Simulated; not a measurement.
# Equation of state of arsenic, diamond

Theory: DFT, PBE, plane waves (420 eV) with PAW, scalar-relativistic.

The cell is scaled uniformly from the relaxed one, with fractional coordinates and shape fixed. Energies are extrapolated to zero smearing, pressures are those at the given smearing. Magnetic state: spin not included.

```csv
V (Å³/atom),E − E₀ (meV/atom),P (GPa)
25.166,70.0,7.26
26.310,28.7,4.32
27.454,6.4,1.89
28.598,0.0,-0.13
29.742,6.7,-1.80
30.886,24.5,-3.18
32.030,51.2,-4.31
```

Q: Fit a third-order Birch-Murnaghan equation.

A: V₀ = 28.55 Å³/atom, B₀ = 46 GPa, B₀′ = 3.6.

Timing: 7 timed runs behind this (PBE equation of state) took 3.3 to 5.9 s of wall time each (median 4.1 s), on one thread of Intel Xeon Platinum 8259CL (Skylake/Cascade Lake). Shared hosts; development build.
